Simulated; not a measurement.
**Na3Bi: rattling a relaxed structure**

All numbers below come from DFT PBE, scalar-relativistic, plane waves, PAW. Cutoff 420 eV; k points 6×6×6 on the computed 8-atom cell (Γ-centred); Gaussian smearing, width 0.10 eV; no spin polarisation.

The cell below (8 atoms, Pm-3n (No. 223)) is relaxed within its symmetry. It is a trial structure, and others of Na3Bi can lie lower.

```yaml
crystal:
  lattice:
    - [6.14036, 0.00000, 0.00000]
    - [0.00000, 6.14036, 0.00000]
    - [0.00000, 0.00000, 6.14036]
  atoms:
    - { symbol: Na, position: [0.00000, 0.50000, 0.25000] }
    - { symbol: Na, position: [0.00000, 0.50000, 0.75000] }
    - { symbol: Na, position: [0.25000, 0.00000, 0.50000] }
    - { symbol: Na, position: [0.75000, 0.00000, 0.50000] }
    - { symbol: Na, position: [0.50000, 0.75000, 0.00000] }
    - { symbol: Na, position: [0.50000, 0.25000, 0.00000] }
    - { symbol: Bi, position: [0.00000, 0.00000, 0.00000] }
    - { symbol: Bi, position: [0.50000, 0.50000, 0.50000] }
```

For the test it was strained at random by about 1.5 %, the atoms were moved at random (σ = 0.10 Å), and all was relaxed without symmetry on a coarse k mesh with 0.1 eV smearing.

For metals, differences of a few meV/atom aren't resolved. Spin–orbit coupling is left out.

Task: Is the structure stable against such a distortion?

Result: It returns to Pm-3n (No. 223), within 1 meV/atom of the start's energy. So it is a local minimum, stable against the distortions that fit this cell and this draw; softer or longer ones aren't excluded.

The bands only touch here, so at this level the crystal is a zero-gap semiconductor or semimetal, not an ordinary metal; spin–orbit coupling, left out, can open or move such a gap.

Cost: 3 runs of about 5.1 core-minutes in all, on Arm Neoverse V1 (shared hosts).